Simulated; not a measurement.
# A relaxed cell of TiHgH2 against its rivals

Atoms and cell were relaxed at zero pressure (-1.5 % in volume from the start). The relaxed cell:

```yaml
crystal:
  lattice:
    - [5.46843, 0.19188, 0.00000]
    - [-0.47962, 5.45129, 0.00000]
    - [0.00000, 0.00000, 2.92822]
  atoms:
    - { symbol: H, position: [0.00000, 0.00000, 0.00000] }
    - { symbol: Ti, position: [0.22278, 0.27731, 0.50000] }
    - { symbol: Ti, position: [0.77722, 0.72269, 0.50000] }
    - { symbol: H, position: [0.50000, 0.00000, 0.00000] }
    - { symbol: H, position: [0.00000, 0.50000, 0.50000] }
    - { symbol: H, position: [0.50000, 0.50000, 0.00000] }
    - { symbol: Hg, position: [0.25372, 0.75374, 0.00000] }
    - { symbol: Hg, position: [0.74628, 0.24626, 0.00000] }
```

Space group Cmmm (No. 65); conventional cell a = 7.532 Å, b = 7.940 Å, c = 2.928 Å, α = 90.00°, β = 90.00°, γ = 90.00°.

All energies were calculated with an electronic-structure code (r2SCAN; 500 eV; 4×4×6 Γ-centred mesh; fermi-dirac occupations of width 0.046 eV). Spin: none; no U, no spin-orbit coupling.

Where does it lie against the elements?

0.339 eV an atom at 0 K against the elements' lowest computed crystals and the free molecules of gases, with no empirical correction.

Does it lie on the convex hull?

Among the phases that we computed and relaxed alike, the lowest mixture with other formulas is 25 % Hg + 75 % TiH2 (shares of atoms). The cell lies 748 meV an atom above it, so it would gain by splitting into them.

The start was: a known structure type with other elements put in, at an estimated volume. An invented cell need not be a known compound.

Caveats: differences under 20 meV an atom lie within the error of meshes and cutoff; no moments were allowed, so a magnetic state may lie lower; the k mesh is coarse if the cell is a metal; the relaxation keeps the start's symmetry, so a distorted cell may lie lower; zero-point energy is left out, some tens of meV an atom in hydrides, and rivals outside our set may lie lower; no spin-orbit coupling, which can move compounds of heavy elements by tens of meV.

Time and hardware: the run behind this (8 atoms in its input) took 2.7 min (wall time) on 2 threads (processor not recorded). Launch command: `dft run input.yaml --threads 2 --pin off --max-ram 3584MiB --backend cpu --events-out ev --progress --plain --runs-dir out`. The program was a development build.
